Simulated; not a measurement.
Method: DFT PBE, scalar-relativistic, plane waves, PAW. All cells share a 420 eV cutoff and Γ-centred k meshes spaced at most about 0.3 Å⁻¹ (about 0.25 or finer for metals, 2π included). Spin is collinear in cells that carry moments; the others ran without spin or lost their moments.

These are static total energies at zero pressure.

Question: Order these relaxed structures of VMoSe4 by energy, lowest first, with the energy over the lowest of them.
A.
(no moments)
```
V Mo Se
1.0
     3.31394    0.00000    0.00000
    -1.65697    2.86996    0.00000
     0.00000    0.00000   14.22297
V Mo Se
1 1 4
Direct
  0.00000 0.00000 0.00000
  0.00000 0.00000 0.50000
  0.33333 0.66667 0.11139
  0.33333 0.66667 0.61985
  0.66667 0.33333 0.38015
  0.66667 0.33333 0.88861
```

B.
(parallel moments up to 0.9 μB)
```
V Mo Se
1.0
     3.32903    0.00000    0.00000
    -1.66451    2.88302    0.00000
     0.00000    0.00000   15.90772
V Mo Se
1 1 4
Direct
  0.00000 0.00000 0.50000
  0.00000 0.00000 0.00000
  0.33333 0.66667 0.10472
  0.33333 0.66667 0.60069
  0.33333 0.66667 0.39931
  0.33333 0.66667 0.89528
```

Answer: B (0 meV/atom), A (127 meV/atom). Forms: B P-6m2; A P-3m1. Counting Se atoms around Mo and V (those within 1.25 times the shortest such distance or 1.15 times the sum of covalent radii): B has V 6, Mo 6; A has V 6, Mo 6. Both come from invented guesses.

Weakly bound directions are ill-defined at this level, which has no dispersion term (P-6m2, P-3m1), and this can change margins and order among such cells. In P-3m1 an odd number of electrons in the primitive cell allows no gap without spin; a larger cell or a magnetic state could open one. No Hubbard U is applied to the 3d shell of V. The magnetic state reached may not be the lowest. Cells relaxed within their symmetry can be saddle points. Some structure types and database cells were kept out of the candidates from the start, so a known form may be missing.
